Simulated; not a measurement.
Input

```yaml
crystal:
  lattice:
    - [0.0, 2.8787377384, 2.8787377384]
    - [2.8787377384, 0.0, 2.8787377384]
    - [2.8787377384, 2.8787377384, 0.0]
  atoms:
    - { symbol: Ga, position: [0.125, 0.125, 0.125] }
    - { symbol: Ga, position: [0.875, 0.875, 0.875] }
hamiltonian:
  xc: pbesol
  pseudopotentials:
    kind: paw
    paw:
      Ga: "pseudopotentials/Ga.paw"
basis:
  ecutwfc: 420
  fft_grid_basis: typed
kpoints:
  mp_grid: { grid: [16, 16, 16], shift: [0, 0, 0] }
magnetization:
  spin_polarized: false
scf:
  occupations: { method: fermi_dirac, width: 0.1 }
output:
  write_density: true
  write_potential: true
  elf: true
  volumetric_format: npy
```

Terminal output

```
Warning: the record states the generating functional pbe (its physics header spells it `PBE`), which answers neither for hamiltonian.xc's functional nor for the pbesol family's — results may be inconsistent (PPs are generated against a specific XC)
Engine: dft, aarch64-unknown-linux-gnu
Pseudopotentials: kind: paw
Pseudopotential: Ga, paw, valence charge 13, recommended cutoff 420 eV (normal) 
Functional definition: PBEsol
  exchange = pbesol_x
  correlation = pbesol_c
Crystal: 2 atoms, lattice volume = 47.713 Å³
Basis set: ecut = 420 eV, 941 PW (Γ)
Bands: 17, of which v1, the nominal top of the filled ones, is band 13 counted from 1 (12 counted from 0)
Symmetry: 48 space group operations
Space group: Fd-3m (ITA 227), of the structure as read, at distance tolerance 3.6e-5 Å
k-points: 145 of 4096
Non-local potential: Ga, projectors of the file, l = 0: 2, l = 1: 2, l = 2: 3, l = 3: 1
PAW form: soft (Blöchl's): semilocal exchange-correlation on the pseudo side does not see the compensation charge
PAW frozen core: Ga, regenerated for the run's functional, and the local potential with it (the file was generated under x = pbe(κ = 0.804, μ = 0.2195149727645171), c = pbe(β = 0.06672455060314922))
PAW one-centre angular grid: Ga, 590 points (default); XC on 64 Gauss nodes
Initial density: superposition of atomic densities (neutral atoms: chi_scale 0, normalization atom), corrected by the library's trained network
Initial wavefunctions: pseudopotential atomic-orbital guess
Functional: x = pbesol(κ = 0.804, μ = 0.12345679012345678), c = pbesol(β = 0.046)
SCF iter   1: F=—  HF=-7485.748246 eV  |F-HF|=—  |Δ(HF+E_count)|=         —  Δρ=1.40e-3  dr2=7.40e-4  ethr=1.77e-3  ⟨swp⟩=5.1  Hψ=11564  notcnv=0
SCF iter   2: F=—  HF=-7485.748085 eV  |F-HF|=—  |Δ(HF+E_count)|=   1.61e-4  Δρ=8.83e-4  dr2=2.17e-4  ethr=2.85e-6  ⟨swp⟩=2.0  Hψ=5503  notcnv=0
SCF iter   3: F=—  HF=-7485.748126 eV  |F-HF|=—  |Δ(HF+E_count)|=   4.04e-5  Δρ=5.06e-4  dr2=6.48e-5  ethr=8.36e-7  ⟨swp⟩=2.0  Hψ=4342  notcnv=0
SCF iter   4: F=—  HF=-7485.748050 eV  |F-HF|=—  |Δ(HF+E_count)|=   7.54e-5  Δρ=4.12e-5  dr2=1.35e-6  ethr=2.49e-7  ⟨swp⟩=2.0  Hψ=4327  notcnv=0
SCF iter   5: F=—  HF=-7485.748051 eV  |F-HF|=—  |Δ(HF+E_count)|=   2.01e-7  Δρ=2.36e-5  dr2=2.81e-7  ethr=5.19e-9  ⟨swp⟩=2.0  Hψ=4305  notcnv=0
SCF iter   6: F=-7485.748051 eV  HF=-7485.748051 eV  |F-HF|=9.69e-10  |Δ(HF+E_count)|=   4.27e-8  Δρ=5.01e-6  dr2=9.95e-9  ethr=3.85e-10  ⟨swp⟩=2.1  Hψ=5088  notcnv=0
SCF 1 converged in 6 iterations: F = -7485.748051 eV  dr2 = 9.95e-9
SCF converged after 6 iterations
Free energy (F): -7485.748051 eV
Harris-Foulkes:  -7485.748051 eV  (|F-HF|=9.69e-10)
Internal energy: -7485.707592 eV  (E = F + TS)
E sigma→0 (E₀):  -7485.727821 eV
Entropy (-TS):   -0.040459 eV (-20.229 meV/atom)
Fermi energy:    6.125365 eV
--- Per-component energies (eV) ---
  E_band       = -155.148573
  E_kinetic    = 229.915678
  E_local      = -4209.801816  (includes V_loc(G=0)·N_el)
  E_nonlocal   = 845.539165
  E_hartree    = 1952.179465
  E_xc         = -137.317739
  E_vxc        = -116.174828  (∫ρ·V_xc dr)
  E_paw        = -3891.084050  (= ΣΔE_a)
  E_vpaw       = -808.983301  (= ΣTr[D̂ρ^β])
  E_aug_tail   = -0.000195  (compensation charges beyond the density's cutoff)
  E_ewald      = -2276.864057
  E_core_change = 1.725956  (= ΣΔE_core)
  E_smearing   = -0.040459  (= −TS)
  E_closure    = -0.000000  (closes the sum)
  Σ components = -7485.748051   (vs F -7485.748051, Δ=0.00e0)
--- Band table (eV; the first three rows and the last of 145) ---
  k-point 0: bands = ["-8.6319", "-8.6319", "-8.6319", "-8.5856", "-8.5856", "-8.2355", "-8.2355", "-8.2355", "-8.1701", "-8.1701", "-3.5131", "9.0425", "9.0425", "9.0425", "10.1627", "11.0771", "11.0771"]
  k-point 1: bands = ["-8.6375", "-8.6375", "-8.6311", "-8.5782", "-8.5782", "-8.2384", "-8.2384", "-8.2373", "-8.1679", "-8.1679", "-3.4634", "8.2085", "8.9182", "8.9182", "10.4568", "11.2328", "11.2328"]
  k-point 2: bands = ["-8.6477", "-8.6477", "-8.6287", "-8.5627", "-8.5627", "-8.2455", "-8.2455", "-8.2424", "-8.1628", "-8.1628", "-3.3149", "6.9442", "8.6368", "8.6368", "10.3088", "11.5862", "11.5862"]
  k-point 144: bands = ["-8.7078", "-8.7078", "-8.4927", "-8.4927", "-8.3960", "-8.3960", "-8.3355", "-8.3355", "-8.0996", "-8.0996", "0.7093", "0.7093", "4.5555", "4.5555", "12.7928", "12.7928", "13.0691"]
```

Run time: the run behind this (2 atoms in its input) took 3 s of wall time on 2 threads of Arm Neoverse V1. The host was shared, and the program was a development build.
